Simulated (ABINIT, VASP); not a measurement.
This is a calculation of CrN for VASP 6.6.1. The cell comes from a database or a generator and needn't be the stable form of this composition.

The input INCAR:

```
SYSTEM = CrN
PREC = Accurate
ENCUT = 520
EDIFF = 1E-7
ISMEAR = -1
SIGMA = 0.05
LREAL = .False.
LASPH = .True.
NELM = 100
ALGO = Normal
ISIF = 2
LWAVE = .False.
LCHARG = .False.
ISPIN = 2
MAGMOM = 3 0
LORBIT = 11
LMAXMIX = 4
GGA = PE
NBANDS = 20
```

File KPOINTS:

```
regular mesh
0
Gamma
  10 10 10
  0 0 0
```

The input POSCAR:

```
CrN
1.0
    2.6064777300      0.0000000000      0.0000000000
    0.0000000000      2.6064777300      0.0000000000
    0.0000000000      0.0000000000      2.6064777300
Cr N
1 1
Direct
    0.0000000000      0.0000000000      0.0000000000
    0.5000000000      0.5000000000      0.5000000000
```

Potentials or basis: VASP PAW PBE potentials, release 64 (Cr_pv, N).

Command:

```bash
$ cat potpaw_PBE.64/Cr_pv/POTCAR potpaw_PBE.64/N/POTCAR > POTCAR
$ mpirun -np 1 vasp_std > vasp.out
```

Q: Set up the same calculation for ABINIT 10.8.3 (patched build). Potentials or basis there: JTH PAW PBE v2.0, cutoff 707 eV.

A: As run (cutoffs and basis follow the program's own potentials, and thresholds, step limits or extra output files can differ):

Contents of run.abi:

```
# Pseudopotentials
pp_dirpath "./"
pseudos "Cr.GGA_PBE-JTH.xml, N.GGA_PBE-JTH.xml"

# Structure
structure "poscar:POSCAR"
natom 2

# Plane-wave basis
ecut 26.0
pawecutdg 48.0
pawxcdev 0

# k points
kptopt 1
ngkpt 10 10 10
nshiftk 1
shiftk 0.0 0.0 0.0

# Exchange and correlation
ixc 11

# Bands and occupations
nband 15
occopt 3
tsmear 0.05 eV

# Spin
nsppol 2
spinat
     0.0000000000     0.0000000000     3.0000000000
     0.0000000000     0.0000000000     0.0000000000

# SCF cycle
nstep 100
tolvrs 1.0e-9

# Output
iomode 3
prtwf 0
prtden 0
prteig 0
prtebands 0
enunit 1
```

Contents of POSCAR:

```
CrN
1.0
    2.6064777300      0.0000000000      0.0000000000
    0.0000000000      2.6064777300      0.0000000000
    0.0000000000      0.0000000000      2.6064777300
Cr N
1 1
Direct
    0.0000000000      0.0000000000      0.0000000000  Cr
    0.5000000000      0.5000000000      0.5000000000  N
```

Potentials or basis: JTH PAW PBE v2.0.

Run with:

```console
$ abinit run.abi > log 2>&1
```

Both were run:

|  | VASP | ABINIT |
| --- | --- | --- |
| Pressure | -27.0 GPa | -26.8 GPa |
| Net moment | 1.09 μB per cell | 1.08 μB per cell |
| Valence electrons inside the program's atomic spheres | Cr 10.75; N 3.59 | Cr 12.08; N 2.48 (radii [1.1156, 0.6376] Å) |

The potentials hold 17 and 19 valence electrons a cell.

The magnetic state is the one that the start led to; the real crystal's order can differ.

The cell lies far from this level's equilibrium.

Pressure is positive in compression.

Wall times: PBE single point in ABINIT, 68 s on one thread of Arm Neoverse V1. Each time covers all that its run computed. The hosts were shared, so the times are rough.
